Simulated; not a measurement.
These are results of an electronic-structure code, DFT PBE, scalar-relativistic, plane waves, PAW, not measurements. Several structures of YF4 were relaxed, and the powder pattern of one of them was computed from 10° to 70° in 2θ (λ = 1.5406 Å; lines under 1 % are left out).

Cu Kα1 powder pattern (kinematic, no thermal factors).
2θ (°) (relative intensity): 19.13 (36), 22.61 (100), 29.09 (25), 35.64 (26), 38.82 (20), 41.61 (32), 46.17 (14), 47.87 (26), 49.23 (11), 53.71 (11), 55.92 (14), 58.21 (21), 59.79 (2), 60.31 (9), 63.89 (5), 65.26 (5), 68.34 (4)

Question: Which structure gives it?
1.

```
Y F
1.0
    -2.16861    2.16861    4.63628
     2.16861   -2.16861    4.63628
     2.16861    2.16861   -4.63628
Y F
1 4
Direct
  0.00000 0.00000 0.00000
  0.50000 0.00000 0.50000
  0.00000 0.50000 0.50000
  0.24181 0.24181 0.00000
  0.75819 0.75819 0.00000
```

2.

```
Y F
1.0
     3.83496    0.00000    0.00000
    -1.91748    3.32117    0.00000
     0.00000    0.00000    5.51930
Y F
1 4
Direct
  0.00000 0.00000 0.00000
  0.33333 0.66667 0.89260
  0.66667 0.33333 0.10740
  0.33333 0.66667 0.31895
  0.66667 0.33333 0.68105
```

3.

```
Y F
1.0
     0.00000    4.57196    4.57196
     4.57196    0.00000    4.57196
     4.57196    4.57196    0.00000
Y F
1 4
Direct
  0.75000 0.75000 0.75000
  0.14050 0.61984 0.61984
  0.61984 0.14050 0.61984
  0.61984 0.61984 0.14050
  0.61984 0.61984 0.61984
```

4.

```
Y F
1.0
     3.12973   -4.69272    0.00000
     3.12973    4.69272    0.00000
     0.00000    0.00000    3.52500
Y F
1 4
Direct
  0.00000 0.00000 0.00000
  0.13995 0.86005 0.50000
  0.86005 0.13995 0.50000
  0.34828 0.34828 0.00000
  0.65172 0.65172 0.00000
```

Answer: 1. Its strongest line, at 2θ = 22.61°, has d = λ/(2 sin θ) = 3.929 Å and is the (1 0 1) reflection of the conventional I4/mmm cell with a = 4.337 Å, c = 9.273 Å. The others have their strongest lines at 16.0° (2); 16.8° (3); 17.0° (4).

The cells needn't be stable.
